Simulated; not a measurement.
VAs: the effect of fixed moment

VAs:

```xyz
2
Lattice="3.0681 0.0000 0.0000 0.0000 3.0681 0.0000 0.0000 0.0000 3.0681" Properties=species:S:1:pos:R:3 pbc="T T T"
V     0.0000    0.0000    0.0000
As    1.5341    1.5341    1.5341
```

The cell was built by a generator and needn't be a form met in nature.

Alike in all runs:

```yaml
Program: an electronic-structure code
Task: single point
Functional: PBE
Potentials_or_basis: built-in PAW
Cutoff: "420 eV (not typed: the program's choice for these potentials)"
k_mesh: 7 × 7 × 7
Occupations: fermi-dirac, width 0.05 eV
```

One run gave: energy over the lowest run 245.4 meV/atom; pressure 12.7 GPa. Which fixed moment did it use?
A. 0
B. 1.5
C. 2
D. 2.5
E. 0.5

D.

```csv
fixed moment,spin,starting moments,energy over the lowest run (meV/atom),pressure (GPa)
0,"collinear spin, program default start",-,0.0,0.2
0.5,"collinear spin, ferromagnetic start","[0.5, 0.0] μB",6.4,0.6
1,"collinear spin, ferromagnetic start","[1.0, 0.0] μB",42.4,1.5
1.5,"collinear spin, ferromagnetic start","[1.5, 0.0] μB",97.8,4.5
2,"collinear spin, ferromagnetic start","[2.0, 0.0] μB",162.7,8.5
2.5,"collinear spin, ferromagnetic start","[2.5, 0.0] μB",245.4,12.7
3,"collinear spin, ferromagnetic start","[3.0, 0.0] μB",393.4,17.5
4,"collinear spin, ferromagnetic start","[4.0, 0.0] μB",936.0,28.3
```

Caveats: the total moment is fixed, so each spin has its own Fermi level; the thresholds are loose for stress; the pressure on the cell as given is tens of GPa (some runs).

Time and hardware: 8 timed runs behind this (PBE single point; inputs of 2 atoms) took 0.75 to 1.3 s of wall time each (median 0.99 s), on 2 threads of Arm Neoverse V2. Launch command: `dft run input.yaml --threads 2 --pin off --max-ram 5632MiB --backend cpu --events-out ev --progress --plain --runs-dir out`. The hosts were shared with other jobs. The program was a development build.
